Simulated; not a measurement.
CdBrI as a Janus 1T monolayer was relaxed with 5 functionals, cell and atoms free, the symmetry of the start kept (meshes: PBE 6×6×1, r2SCAN 6×6×1, PBEsol 6×6×1, LDA 6×6×1, HSE06 6×6×1). The calculation is spin-unpolarised, and the structure need not be a phase that has been made.

The LDA result:
```
CELL_PARAMETERS angstrom
4.04184 0.00000 0.00000
-2.02092 3.50034 0.00000
0.00000 0.00000 30.30531
ATOMIC_POSITIONS crystal
Cd 0.00000 0.00000 0.29972
Br 0.33333 0.66667 0.34878
I 0.66667 0.33333 0.24242
```
The sheet repeats along a and b alone.

The sheet's in-plane cell has a = 4.042 Å, b = 4.042 Å (γ = 120.0°), and its outermost atoms lie 3.22 Å apart along the normal. Cd has 3 Br at 2.77 Å and 3 I at 2.91 Å; Br has 3 Cd at 2.77 Å; I has 3 Cd at 2.91 Å.

**Question.** How does the cell change with PBEsol?

**Answer.** a = 4.106 Å; the area differs by +3.2 % from LDA's. Cd has 3 Br at 2.80 Å and 3 I at 2.94 Å; Br has 3 Cd at 2.80 Å; I has 3 Cd at 2.94 Å.

**Question.** What lattice does PBE give?

**Answer.** a = 4.209 Å; the area differs by +8.5 % from LDA's. Cd is surrounded by 3 Br at 2.86 Å and 3 I at 3.00 Å; Br is surrounded by 3 Cd at 2.86 Å; I is surrounded by 3 Cd at 3.00 Å.

**Question.** Held at the r2SCAN cell, what mean stress do LDA and PBE find, and does its sign point to their own minimum?

**Answer.** Yes. LDA -1.92 N/m, and its relaxed area is -5.8 % from r2SCAN's; PBE +0.62 N/m, and its relaxed area is +2.2 % from r2SCAN's. Compression counts positive, so a positive stress asks for a larger cell.

Wall time of the runs with 3 atoms in the input: LDA single point, 8.1 s; PBE band structure, 9.9 s; LDA relaxation, 13 s; PBE relaxation, 13 s; PBEsol relaxation, 14 s; r2SCAN relaxation, 34 s; HSE06 relaxation, 8.9 min. They ran on 4 threads of Arm Neoverse V2. This isn't a like-for-like benchmark. The hosts were shared, so the times are rough. The program was a development build.
